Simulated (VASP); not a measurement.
Crystal: Ca2Se.

```xyz
6
Lattice="-3.4050 3.4050 2.7728 3.4050 -3.4050 2.7728 3.4050 3.4050 -2.7728" Properties=species:S:1:pos:R:3 pbc="T T T"
Ca    4.5022    1.0972    0.0000
Ca    2.3078    1.0972    2.7728
Ca   -1.0972    2.3078    2.7728
Ca    1.0972    2.3078    0.0000
Se    0.0000    0.0000    4.1592
Se    0.0000    0.0000    1.3864
```

The cell was built by a generator and needn't be a form met in nature.

The cell isn't the ideal one: species swapped into the FeSn2 type (I4/mcm, No. 140).

- Program: VASP 6.6.1
- Task: relaxation of cell and atoms
- Functional: PBE
- Potentials or basis: VASP PAW PBE potentials, release 64 (Ca_sv, Se)
- Cutoff: 600 eV
- k mesh: 4 × 4 × 4
- Occupations: gaussian, width 0.1 eV
- Spin: no spin polarisation

At the start: pressure 19.5 GPa; volume 21.43 Å³/atom.

Where does the relaxation end?

Over 13 steps the energy falls by 651.4 meV/atom and the volume is 30.10 Å³/atom (+40.4 %); space group I4/mcm (No. 140, to 0.05 Å).

Step by step:
```csv
step,energy change (eV),largest force (eV/Å),pressure (GPa),volume (Å³)
1,0.0000,0.6893,19.50,128.59
2,-2.8691,0.5920,-0.44,183.18
3,-2.8680,0.5919,-1.88,193.59
4,-2.8798,0.5937,-1.30,189.11
5,-3.4162,0.6909,-1.23,187.97
6,-3.5830,0.7129,-1.05,186.94
7,-3.5925,0.7383,-0.33,184.11
8,-3.6375,0.7326,-0.74,185.63
9,-3.7765,0.5021,0.00,180.65
10,-3.8502,0.1579,1.64,172.19
11,-3.9060,0.0292,-0.07,180.76
12,-3.9072,0.0096,0.13,179.63
13,-3.9085,0.0041,-0.03,180.59
```

Final structure:
```cif
data_structure
_symmetry_space_group_name_H-M 'P 1'
_symmetry_Int_Tables_number 1
_cell_length_a 6.1703
_cell_length_b 6.1703
_cell_length_c 6.1703
_cell_angle_alpha 110.725
_cell_angle_beta 110.725
_cell_angle_gamma 106.992
_cell_volume 180.59
loop_
_atom_site_label
_atom_site_type_symbol
_atom_site_fract_x
_atom_site_fract_y
_atom_site_fract_z
_atom_site_occupancy
Ca1 Ca 0.19107 0.69107 0.88215 1
Ca2 Ca 0.69107 0.80893 0.50000 1
Ca3 Ca 0.80893 0.30893 0.11785 1
Ca4 Ca 0.30893 0.19107 0.50000 1
Se1 Se 0.75000 0.75000 0.00000 1
Se2 Se 0.25000 0.25000 0.00000 1
```

Caveat: the k mesh is coarse (spacing up to 0.37 Å⁻¹), so the values aren't converged; the volume moved by over 15 % at a fixed basis, so the end points are rough.

Cost: the PBE cell relaxation behind this (6 atoms in its input) took 16 min (wall time) on one MPI rank of Intel Xeon Platinum 8259CL (Skylake/Cascade Lake). The command was `mpirun -np 1 vasp_std > vasp.out`. The host was shared with other jobs, which can slow a run.
